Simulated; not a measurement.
Geometry optimisation: input, command and trajectory.

```yaml
crystal:
  lattice:
    - [4.1958582402, 0.0, 0.0]
    - [0.0, 4.1958582402, 0.0]
    - [0.0, 0.0, 2.7640481222]
  atoms:
    - { symbol: Cd, position: [0.0, 0.0, 0.0] }
    - { symbol: Rh, position: [0.0, 0.5, 0.5] }
    - { symbol: Rh, position: [0.5, 0.0, 0.5] }
basis:
  ecutwfc: 420
kpoints:
  mp_grid: { grid: [4, 4, 6] }
hamiltonian:
  xc: pbe
scf:
  occupations: { method: gaussian, width: 0.1 }
  lower_state_search: "off"
output:
  forces: true
  stress: true
  eigenvalues: true
relax:
  adjacent_minimum: "off"
  f_tol: 0.04
  max_steps: 70
  cell: { stress_tol: 0.4 }
```

```bash
dft run input.yaml --threads 1 --pin off --max-ram 2560MiB --backend cpu --events-out ev --progress --plain --runs-dir out
```

The calculation used DFT PBE, scalar-relativistic, plane waves, PAW.

Of 21 frames 10 are shown, positions in Å and forces in eV/Å; the SCF threshold varies from step to step. Steps run on the plane waves of an earlier cell, with a Pulay correction in the pressure. The basis is chosen afresh for the last frame, the zero of the energies, and at times for earlier ones too; energy and pressure step there, also at an unchanged geometry. Here that happened at steps 9 (-38 meV/atom, 3.1 GPa), 17 (-36 meV/atom, 3.0 GPa); the frames before carry an error of that size.

```xyz
3
Lattice="4.1959 0.0000 0.0000 0.0000 4.1959 0.0000 0.0000 0.0000 2.7640" Properties=species:S:1:pos:R:3:forces:R:3 pbc="T T T" step=1 free_energy_over_end_meV_per_atom=710.54 pressure_GPa=32.28
Cd    0.0000    0.0000    0.0000    0.0000    0.0000    0.0000
Rh    0.0000    2.0979    1.3820    0.0000    0.0000    0.0000
Rh    2.0979    0.0000    1.3820    0.0000    0.0000    0.0000
3
Lattice="4.3409 0.0000 0.0000 0.0000 4.3409 0.0000 0.0000 0.0000 3.0194" Properties=species:S:1:pos:R:3:forces:R:3 pbc="T T T" step=3 free_energy_over_end_meV_per_atom=422.73 pressure_GPa=2.29
Cd    0.0000    0.0000    0.0000    0.0000    0.0000    0.0000
Rh    0.0000    2.1705    1.5097    0.0000    0.0000    0.0000
Rh    2.1705    0.0000    1.5097    0.0000    0.0000    0.0000
3
Lattice="4.1749 0.0000 0.0000 0.0000 4.1749 0.0000 0.0000 0.0000 3.2863" Properties=species:S:1:pos:R:3:forces:R:3 pbc="T T T" step=5 free_energy_over_end_meV_per_atom=382.84 pressure_GPa=-0.78
Cd    0.0000    0.0000    0.0000    0.0000    0.0000    0.0000
Rh    0.0000    2.0874    1.6432    0.0000    0.0000    0.0000
Rh    2.0874    0.0000    1.6432    0.0000    0.0000    0.0000
3
Lattice="4.0542 0.0000 0.0000 0.0000 4.0542 0.0000 0.0000 0.0000 3.4073" Properties=species:S:1:pos:R:3:forces:R:3 pbc="T T T" step=8 free_energy_over_end_meV_per_atom=373.74 pressure_GPa=-0.01
Cd    0.0000    0.0000    0.0000    0.0000    0.0000    0.0000
Rh    0.0000    2.0271    1.7037    0.0000    0.0000    0.0000
Rh    2.0271    0.0000    1.7037    0.0000    0.0000    0.0000
3
Lattice="3.9658 0.0000 0.0000 0.0000 3.9658 0.0000 0.0000 0.0000 3.5455" Properties=species:S:1:pos:R:3:forces:R:3 pbc="T T T" step=10 free_energy_over_end_meV_per_atom=293.75 pressure_GPa=3.45
Cd    0.0000    0.0000    0.0000    0.0000    0.0000    0.0000
Rh    0.0000    1.9829    1.7728    0.0000    0.0000    0.0000
Rh    1.9829    0.0000    1.7728    0.0000    0.0000    0.0000
3
Lattice="3.8066 0.0000 0.0000 0.0000 3.8066 0.0000 0.0000 0.0000 3.8149" Properties=species:S:1:pos:R:3:forces:R:3 pbc="T T T" step=12 free_energy_over_end_meV_per_atom=179.57 pressure_GPa=3.83
Cd    0.0000    0.0000    0.0000    0.0000    0.0000    0.0000
Rh    0.0000    1.9033    1.9074    0.0000    0.0000    0.0000
Rh    1.9033    0.0000    1.9074    0.0000    0.0000    0.0000
3
Lattice="3.6747 0.0000 0.0000 0.0000 3.6747 0.0000 0.0000 0.0000 4.0877" Properties=species:S:1:pos:R:3:forces:R:3 pbc="T T T" step=14 free_energy_over_end_meV_per_atom=77.80 pressure_GPa=2.59
Cd    0.0000    0.0000    0.0000    0.0000    0.0000    0.0000
Rh    0.0000    1.8373    2.0439    0.0000    0.0000    0.0000
Rh    1.8373    0.0000    2.0439    0.0000    0.0000    0.0000
3
Lattice="3.6412 0.0000 0.0000 0.0000 3.6412 0.0000 0.0000 0.0000 4.2098" Properties=species:S:1:pos:R:3:forces:R:3 pbc="T T T" step=17 free_energy_over_end_meV_per_atom=27.75 pressure_GPa=2.88
Cd    0.0000    0.0000    0.0000    0.0000    0.0000    0.0000
Rh    0.0000    1.8206    2.1049    0.0000    0.0000    0.0000
Rh    1.8206    0.0000    2.1049    0.0000    0.0000    0.0000
3
Lattice="3.5886 0.0000 0.0000 0.0000 3.5886 0.0000 0.0000 0.0000 4.4533" Properties=species:S:1:pos:R:3:forces:R:3 pbc="T T T" step=19 free_energy_over_end_meV_per_atom=0.40 pressure_GPa=0.46
Cd    0.0000    0.0000    0.0000    0.0000    0.0000    0.0000
Rh    0.0000    1.7943    2.2266    0.0000    0.0000    0.0000
Rh    1.7943    0.0000    2.2266    0.0000    0.0000    0.0000
3
Lattice="3.5907 0.0000 0.0000 0.0000 3.5907 0.0000 0.0000 0.0000 4.4741" Properties=species:S:1:pos:R:3:forces:R:3 pbc="T T T" step=21 free_energy_over_end_meV_per_atom=0.00 pressure_GPa=-0.17
Cd    0.0000    0.0000    0.0000    0.0000    0.0000    0.0000
Rh    0.0000    1.7954    2.2370    0.0000    0.0000    0.0000
Rh    1.7954    0.0000    2.2370    0.0000    0.0000    0.0000
```

The start puts this composition into another compound's structure type, which needn't suit it. At the end the space group is P4/mmm (tolerance 0.05 Å).

Time: 57 s on 1 thread of Arm Neoverse V1 (shared host), peak memory 0.34 GiB.

The k mesh is coarse.